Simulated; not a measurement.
# La3In: the cost of one run

Computed with an electronic-structure code (DFT PBE + D4, scalar-relativistic, plane waves, PAW, unless a step's input says otherwise).

## (1) The starting structure

It takes space group Pm-3m (No. 221, cubic). The conventional cell has a = 5.085 Å, b = 5.085 Å, c = 5.085 Å, α = 90.00°, β = 90.00°, γ = 90.00°. La (site symmetry 4/mmm) has 8 La at 3.60 Å and 4 In at 3.60 Å as nearest neighbours. In (site symmetry m-3m) has 12 La at 3.60 Å as nearest neighbours.

Structure file:

```cif
data_structure
_symmetry_space_group_name_H-M 'Pm-3m'
_symmetry_Int_Tables_number 221
_cell_length_a 5.0854
_cell_length_b 5.0854
_cell_length_c 5.0854
_cell_angle_alpha 90.000
_cell_angle_beta 90.000
_cell_angle_gamma 90.000
_cell_volume 131.52
loop_
_atom_site_label
_atom_site_type_symbol
_atom_site_symmetry_multiplicity
_atom_site_Wyckoff_symbol
_atom_site_fract_x
_atom_site_fract_y
_atom_site_fract_z
_atom_site_occupancy
La1 La 3 c 0.00000 0.50000 0.50000 1
In1 In 1 a 0.00000 0.00000 0.00000 1
```

At PBE, an earlier run found -0.32 GPa for this cell of 32.879 Å³/atom (6×6×6 mesh), no gap.

## (2) At the given cell

The input, input.yaml:

```yaml
crystal:
  lattice:
    - [5.085402317, 0.0, 0.0]
    - [0.0, 5.085402317, 0.0]
    - [0.0, 0.0, 5.085402317]
  atoms:
    - { symbol: La, position: [0.0, 0.5, 0.5] }
    - { symbol: La, position: [0.5, 0.5, 0.0] }
    - { symbol: La, position: [0.5, 0.0, 0.5] }
    - { symbol: In, position: [0.0, 0.0, 0.0] }
basis:
  ecutwfc: 420
  ecutrho_ratio: 4
kpoints:
  mp_grid: { grid: [6, 6, 6] }
hamiltonian:
  xc: pbe
  dispersion: d4
scf:
  occupations: { method: gaussian, width: 0.05 }
output:
  forces: true
  stress: true
  eigenvalues: true
```

Command:

```bash
$ dft run input.yaml --threads 4 --pin off --max-ram 6144MiB --backend cpu --events-out ev --progress --plain --runs-dir out
```

**Question.** How long does this run take on 4 threads of Arm Neoverse V2, shared host, and how much memory does it need?

About 1.4 s, with a peak of 0.49 GiB.
